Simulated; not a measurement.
**BAs: from a first guess to the relaxed wurtzite type**

First guess:

```yaml
crystal:
  lattice:
    - [3.40657, 0.00000, 0.00000]
    - [-1.70329, 2.95018, 0.00000]
    - [0.00000, 0.00000, 5.55272]
  atoms:
    - { symbol: B, position: [0.33333, 0.66667, 0.00000] }
    - { symbol: B, position: [0.66667, 0.33333, 0.50000] }
    - { symbol: As, position: [0.33333, 0.66667, 0.37600] }
    - { symbol: As, position: [0.66667, 0.33333, 0.87600] }
```

Method: DFT, PBE, PAW with the program's default frozen-core files, scalar-relativistic.

Cell and atoms relax within the symmetry of the start on a 11×11×6 k mesh with 0.08 eV Fermi–Dirac smearing.

The start is built from a prototype, known or not as a phase of this compound; the cutoff is 420 eV.

What is the pressure of the first guess?

-0.55 GPa.

What does it relax to?

a = 3.384 Å, b = 3.384 Å, c = 5.600 Å, α = 90.00°, β = 90.00°, γ = 120.00° (conventional cell), 13.89 Å³ per atom:
Space group P6_3mc (No. 186). a = 3.384 Å, b = 3.384 Å, c = 5.600 Å, α = 90.00°, β = 90.00°, γ = 120.00°
```tsv
atom	site	symmetry	x	y	z
B	2b	3m.	0.3333	0.6667	0.0008
As	2b	3m.	0.3333	0.6667	0.3752
```

How much energy does the relaxation release?

2 meV/atom.

The run behind this (4 atoms in its input) took 30 s (wall time) on one thread (processor not recorded). The program was a development build.
